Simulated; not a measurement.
## Equilibrium volume of Nb by functional

```
Nb
1.0
    -1.65491    1.65491    1.65491
     1.65491   -1.65491    1.65491
     1.65491    1.65491   -1.65491
Nb
1
Direct
  0.00000 0.00000 0.00000
```

The structure comes from a relaxation in the same program, started in the bcc type, and has space group Im-3m. Whether it is a known phase or the ground state wasn't checked.

Spin polarisation is left out, and whether a magnetic state lies lower isn't shown here.

All-electron LAPW, scalar-relativistic.

Sampling and basis: a Γ-centred 16×16×16 k mesh, Fermi–Dirac smearing of 0.08 eV, basis error target 1 meV/atom, no spin polarisation.

With PBE, a Birch–Murnaghan fit over five volumes gives V0 = 18.13 Å³/atom, B0 = 170.1 GPa and B0′ = 3.86. At the listed cell (18.13 Å³/atom) the functionals give these pressures:

```tsv
functional	P (GPa)
PBE	-0.01
LDA	-9.85
PBEsol	-5.99
r²SCAN	-1.14
```

Task: Taking the stiffness at this cell, B = B0 + B0′P = 170.0 GPa, to hold for all functionals, estimate each one's zero-pressure volume for this shape.

Result: Murnaghan's form from the cell, V0 = V (1 − B0′P/B)^(−1/B0′), gives LDA 17.21, PBEsol 17.54, r²SCAN 18.01 Å³/atom, against 18.13 for PBE; in length, LDA -1.7 %, PBEsol -1.1 %, r²SCAN -0.2 % from PBE. Each functional's own stiffness differs, by 20 to 30 % at times, and the shifts of volume are uncertain by as much.

Time and hardware: 8 timed runs behind this took 7.8 to 10 s of wall time each (median 8.6 s), on one thread (processor not recorded). The program was a development build.
